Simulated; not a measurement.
All numbers below come from DFT PBE, scalar-relativistic, plane waves, PAW. All cells share a 420 eV cutoff and Γ-centred k meshes spaced about 0.3 Å⁻¹ or finer (0.25 for metals, 2π included). No spin polarisation.

These are static total energies at zero pressure.

Two forms of La₄YO were relaxed alike.

A.

```yaml
crystal:
  lattice:
    - [-4.39067, 4.39067, 2.35507]
    - [4.39067, -4.39067, 2.35507]
    - [4.39067, 4.39067, -2.35507]
  atoms:
    - { symbol: La, position: [0.59543, 0.21934, 0.81476] }
    - { symbol: La, position: [0.40457, 0.78066, 0.18524] }
    - { symbol: La, position: [0.21934, 0.40457, 0.62391] }
    - { symbol: La, position: [0.78066, 0.59543, 0.37609] }
    - { symbol: Y, position: [0.00000, 0.00000, 0.00000] }
    - { symbol: O, position: [0.50000, 0.50000, 0.00000] }
```

B.

```yaml
crystal:
  lattice:
    - [1.85833, 1.07291, 15.41851]
    - [-1.85833, 1.07291, 15.41851]
    - [0.00000, -2.14581, 15.41851]
  atoms:
    - { symbol: La, position: [0.80264, 0.80264, 0.80264] }
    - { symbol: La, position: [0.19736, 0.19736, 0.19736] }
    - { symbol: La, position: [0.60382, 0.60382, 0.60382] }
    - { symbol: La, position: [0.39618, 0.39618, 0.39618] }
    - { symbol: Y, position: [0.00000, 0.00000, 0.00000] }
    - { symbol: O, position: [0.50000, 0.50000, 0.50000] }
```

Question: Which would you expect to be lower, and how large is the difference?

Answer: A is lower, by 58 meV/atom. A has space group I4/m (No. 87), 30.3 Å³/atom and no gap on its mesh; B has space group R-3m (No. 166), 30.7 Å³/atom and no gap. In A, La is surrounded by 1 O at 2.60 Å, 2 Y at 3.51 Å, 8 La at 3.63–3.79 Å, 1 Y at 4.04 Å and 1 La at 4.20 Å; Y is surrounded by 2 O at 2.36 Å, 8 La at 3.51 Å and 4 La at 4.04 Å; O has 2 Y at 2.36 Å and 4 La at 2.60 Å. In B, La on its first site is surrounded by 3 O at 2.57 Å, 9 La at 3.56–3.72 Å and 3 La at 4.01 Å; Y is surrounded by 6 La at 3.61 Å and 6 Y at 3.72 Å; around O lie 6 La at 2.57 Å; 1 more site not described. Both come from trial cells of a structure search.

A magnetic state wasn't ruled out in cells without spin, among them I4/m, R-3m. With atoms moved at random, A came back. B had no clear such test and can be a saddle point.

Wall-clock times, where recorded: PBE cell relaxation (2 runs, 6 atoms), 1.7 to 2.9 min each on one thread; PBE phonon run, 19 min on 3 threads. They ran on AMD EPYC 9R45 (Zen 5). Launch command of the longest: `dft run input.yaml --threads 3 --pin off --max-ram 7680MiB --backend cpu --events-out ev --progress --plain --runs-dir out`. Each time covers all that its run computed. The hosts were shared with other jobs. The program was a development build.
